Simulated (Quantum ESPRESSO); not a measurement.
Runs of Quantum ESPRESSO 7.5 on LiP. The structure is trigonal, space group R3m (No. 160). The conventional cell has a = 3.495 Å, b = 3.495 Å, c = 9.209 Å, α = 90.00°, β = 90.00°, γ = 120.00°. Li (site symmetry 3m) is surrounded by 3 P at 2.35 Å. P (site symmetry 3m) is surrounded by 3 Li at 2.35 Å. The cell was built by a generator and needn't be a form met in nature.

```csv
task,level,potentials or basis,cutoff (eV),smearing,other keys,gap on the mesh (eV),pressure (GPa),V0 of scaled cells (Å³/atom),B0 (GPa),largest force (eV/Å)
equation of state,PBE+D2,SPMS 1.0 PBE,912,tetrahedra,smearing = tetrahedra; width = left out,-,-,(a),46,-
equation of state,RPBE,GBRV 1.5 PBEsol,612,methfessel-paxton 0.2 eV,-,-,-,17.04,35,-
single point,PBE,SSSP 1.3 efficiency PBE,748,fermi-dirac 0.05 eV,-,none,0.5,-,-,(c)
band structure,PBE+D3M(BJ),JTH 2.0 PBE,490,fermi-dirac 0.05 eV,-,none,-6.0,-,-,(b)
```

Alike in all rows: no spin polarisation; cell as given; k mesh 9 × 9 × 9.

Task: Fill in the values left out.

Result: (a) 16.13; (b) 1.28; (c) 1.24.

Caveats: the cell was scaled at fixed shape and fractional positions, which overstates the stiffness of a crystal with free parameters, most of all of layers and chains (some runs); forces of over 1 eV/Å show positions far from the minimum, so gaps and moduli don't describe the material at rest (some runs); the potentials were made for another functional, which shifts forces and pressure (some runs); the cutoff is low for these files, which shifts pressure and relaxed volume (some runs); pairwise dispersion overbinds metals, which lowers pressure and volume (some runs).

A gap of «none» marks a metal or a gap under the smearing width.

Timing: 4 timed runs behind this (inputs of 2 atoms) needed 13 s to 1.7 min of wall time each, on one thread of Intel Xeon Platinum 8488C (Sapphire Rapids). Of these: PBE single point, 17 s; RPBE equation of state, 87 s; PBE+D2 equation of state, 1.7 min. The times give a sense of scale, and aren't a controlled comparison. The hosts were shared with other jobs.
